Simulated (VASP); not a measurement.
Input of a VASP 6.6.1 run:

Contents of POSCAR:

```
ScBi
1.0
    0.0000000000      3.3517775080      3.3517775080
    3.3517775080      0.0000000000      3.3517775080
    3.3517775080      3.3517775080      0.0000000000
Sc Bi
1 1
Direct
    0.0000000000      0.0000000000      0.0000000000
    0.2500000000      0.2500000000      0.2500000000
```

The input INCAR.step1:

```
SYSTEM = ScBi
ALGO     = Normal         ! electronic algorithm
EDIFF    = 1E-5           ! SCF threshold, eV
ENCUT    = 520            ! plane-wave cutoff, eV
GGA      = PE             ! functional
ISIF     = 2              ! what is computed and relaxed
ISMEAR   = 0              ! smearing method
LASPH    = .True.         ! aspherical terms in the spheres
LREAL    = .False.        ! projectors in reciprocal space
LWAVE    = .True.         ! write WAVECAR
NBANDS   = 20             ! bands
NELM     = 100            ! most SCF steps
PREC     = Accurate       ! precision mode
SIGMA    = 0.01           ! smearing width, eV
```

INCAR.step2

```
SYSTEM = ScBi
AEXX     = 1.0            ! exact-exchange fraction
ALGO     = Normal         ! electronic algorithm
EDIFF    = 1E-6           ! SCF threshold, eV
ENCUT    = 520            ! plane-wave cutoff, eV
GGA      = PE             ! functional
HFSCREEN = 0.5            ! screening, 1/A
ISIF     = 2              ! what is computed and relaxed
ISMEAR   = 0              ! smearing method
ISTART   = 1            
LASPH    = .True.         ! aspherical terms in the spheres
LCHARG   = .True.         ! write CHGCAR
LELF     = .True.         ! ELF
LHFCALC  = .True.         ! exact exchange
LREAL    = .False.        ! projectors in reciprocal space
LVHAR    = .True.       
LWAVE    = .False.        ! write WAVECAR
NBANDS   = 20             ! bands
NELM     = 100            ! most SCF steps
PREC     = Accurate       ! precision mode
PRECFOCK = Normal       
SIGMA    = 0.01           ! smearing width, eV
```

KPOINTS

```
k-points
0
Gamma
  4 4 4
  0 0 0
```

Potentials or basis: VASP PAW PBE potentials, release 64 (Sc_sv, Bi_d).

Command:

```console
$ cat potpaw_PBE.64/Sc_sv/POTCAR potpaw_PBE.64/Bi_d/POTCAR > POTCAR
$ cp INCAR.step1 INCAR
$ mpirun -np 1 vasp_std > vasp.out
$ cp INCAR.step2 INCAR
$ mpirun -np 1 vasp_std > vasp.out
```

Question: Predict the band gap on the k mesh.

Answer: 2.58 eV, indirect (least direct gap 2.82 eV).

Question: What does it give for the pressure?

Answer: 5.3 GPa.

Caveat: the PAW data sets were made with another functional, which shifts forces and pressure a little; spin-orbit coupling is left out, which as a rule narrows the gap of such compounds by several tenths of an eV. A k mesh can miss the band edges.

Run time: the VASP run behind this (2 atoms in its input) needed 12 min of wall time on one MPI rank of Intel Xeon 6975P-C (Granite Rapids). The host was shared, so the time is rough.
